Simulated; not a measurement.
SrTe in the zincblende structure was relaxed with 4 functionals, cell and atoms free, the symmetry of the start kept (meshes: PBE 6×6×6, r2SCAN 6×6×6, PBEsol 6×6×6, LDA 6×6×6). No spin polarisation. The prototype was imposed, so other structures may be more stable.

The r2SCAN result:
```xyz
2
Lattice="0.0000 3.7248 3.7248 3.7248 0.0000 3.7248 3.7248 3.7248 0.0000" Properties=species:S:1:pos:R:3 pbc="T T T"
Sr    0.0000    0.0000    0.0000
Te    1.8624    1.8624    1.8624
```

It is cubic, F-43m (No. 216); a = 7.450 Å in the conventional setting, 51.68 Å³ an atom. Sr is surrounded by 4 Te at 3.23 Å; Te is surrounded by 4 Sr at 3.23 Å.

Question: Order the functionals by the relaxed volume, smallest first.
A. r2SCAN
B. PBEsol
C. LDA
D. PBE

Answer: C (47.97 Å³/atom), B (49.85 Å³/atom), A (51.68 Å³/atom), D (52.04 Å³/atom).

Question: How does the cell change with PBEsol?

Answer: a = 7.361 Å; the volume differs by -3.5 % from r2SCAN's. Sr is surrounded by 4 Te at 3.19 Å; Te is surrounded by 4 Sr at 3.19 Å.

Question: What lattice does LDA give?

Answer: a = 7.267 Å; the volume differs by -7.2 % from r2SCAN's. Around Sr lie 4 Te at 3.15 Å; around Te lie 4 Sr at 3.15 Å.

Question: Held at the r2SCAN cell, what mean stress do LDA and PBE find, and does its sign point to their own minimum?

Answer: Yes. LDA -1.58 GPa, and its relaxed volume is -7.2 % from r2SCAN's; PBE +0.17 GPa, and its relaxed volume is +0.7 % from r2SCAN's. Compression counts positive, so a positive stress asks for a larger cell.

Wall times with 2 atoms in the input: LDA single point, 4.3 s; PBE band structure, 7.9 s; PBE relaxation, 8.6 s; LDA relaxation, 8.7 s; PBEsol relaxation, 9.2 s; r2SCAN relaxation, 20 s. They ran on 2 threads of Arm Neoverse N1. Launch command: `dft run input.yaml --threads 2 --pin off --max-ram 2211MiB --backend cpu --events-out ev --progress --plain --runs-dir out`. This isn't a like-for-like benchmark. The hosts were shared with other jobs. The program was a development build.
